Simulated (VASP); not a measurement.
# SiS: screened Coulomb integrals of an active space by constrained RPA

SiS, molecule in box, 2 atoms in the cell. PBE, constrained RPA for the effective Coulomb interaction; PAW potentials Si_GW, S_GW (PBE set).

Room added around the molecule (Å): 8; Target states: HOMO-2 to LUMO+1; Empty bands asked for: 191; Cutoff of the response function (eV): 80.

## Input

INCAR.step1:
```
SYSTEM = SiS
  ALGO = Normal
  EDIFF = 1E-7
  ENCUT = 350
  GGA = PE
  ISMEAR = -1
  LASPH = .TRUE.
  LCHARG = .FALSE.
  LWAVE = .TRUE.
  NELM = 150
  PREC = Accurate
  SIGMA = 0.02
```

INCAR.step2, as INCAR.step1 but for:
```
- NELM = 150
+ LOPTICS = .TRUE.
+ NBANDS = 196
+ NELM = 40
+ NELMIN = 12
```

INCAR.step3:
```
SYSTEM = SiS
ENCUT = 350
PREC = Accurate
ISMEAR = -1
SIGMA = 0.02
LASPH = .TRUE.
GGA = PE
ALGO = CRPA
NBANDS = 196
ENCUTGW = 80
PRECFOCK = Fast
LOCALIZED_BASIS = BLOCH
LWAVE = .FALSE.
LCHARG = .FALSE.
NCRPA_BANDS = 3 4 5 6 7
NTARGET_STATES = 3 4 5 6 7
```

KPOINTS:
```
k-points
0
Gamma
  1 1 1
```

POSCAR:
```
SiS
1.0
    8.0000000000      0.0000000000      0.0000000000
    0.0000000000      8.0000000000      0.0000000000
    0.0000000000      0.0000000000      9.9300000000
Si S
1 1
Direct
    0.5000000000      0.5000000000      0.4028539300
    0.5000000000      0.5000000000      0.5971460700
```

Commands (each step's output is kept before the next begins):
```
cat potpaw_PBE.64/Si_GW/POTCAR potpaw_PBE.64/S_GW/POTCAR > POTCAR
cp INCAR.step1 INCAR
mpirun -np 4 vasp_std > vasp.out
cp INCAR.step2 INCAR
mpirun -np 4 vasp_std > vasp.out
cp INCAR.step3 INCAR
mpirun -np 4 vasp_std > vasp.out
```

## Result

- Screened Coulomb integral, mean over all pairs of target states (eV): 6.95
- Bare Coulomb integral, mean over all pairs (eV): 8.58

Target levels:

| Band | Energy (eV) | Occupation |
|---|---|---|
| 3 | -6.57 | 1.00 |
| 4 | -6.57 | 1.00 |
| 5 | -6.30 | 1.00 |
| 6 | -2.48 | 0.00 |
| 7 | -2.48 | 0.00 |

Screened density-density integrals (eV):

| Band | 3 | 4 | 5 | 6 | 7 |
|---|---|---|---|---|---|
| 3 | 8.18 | 7.72 | 6.82 | 6.57 | 6.46 |
| 4 | 7.72 | 8.18 | 6.82 | 6.46 | 6.57 |
| 5 | 6.82 | 6.82 | 7.54 | 6.85 | 6.85 |
| 6 | 6.57 | 6.46 | 6.85 | 7.14 | 6.72 |
| 7 | 6.46 | 6.57 | 6.85 | 6.72 | 7.14 |

Screened exchange integrals (eV):

| Band | 3 | 4 | 5 | 6 | 7 |
|---|---|---|---|---|---|
| 3 | 8.18 | 0.57 | 0.26 | 0.81 | 0.36 |
| 4 | 0.57 | 8.18 | 0.26 | 0.36 | 0.81 |
| 5 | 0.26 | 0.26 | 7.54 | 0.49 | 0.49 |
| 6 | 0.81 | 0.36 | 0.49 | 7.14 | 0.39 |
| 7 | 0.36 | 0.81 | 0.49 | 0.39 | 7.14 |

Bare density-density integrals (eV):

| Band | 3 | 4 | 5 | 6 | 7 |
|---|---|---|---|---|---|
| 3 | 10.75 | 10.17 | 8.49 | 7.93 | 7.79 |
| 4 | 10.17 | 10.75 | 8.49 | 7.79 | 7.93 |
| 5 | 8.49 | 8.49 | 9.49 | 8.32 | 8.32 |
| 6 | 7.93 | 7.79 | 8.32 | 8.56 | 8.01 |
| 7 | 7.79 | 7.93 | 8.32 | 8.01 | 8.56 |

Limits: bands 3 and 4 have equal energies; bands 6 and 7 have equal energies, and equal levels are mixed arbitrarily, so single integrals with them aren't fixed.

VASP 6.6.1 took 34 s on 4 cores (Intel Xeon Platinum 8259CL @ 2.50GHz (Skylake/Cascade Lake)), a shared host.
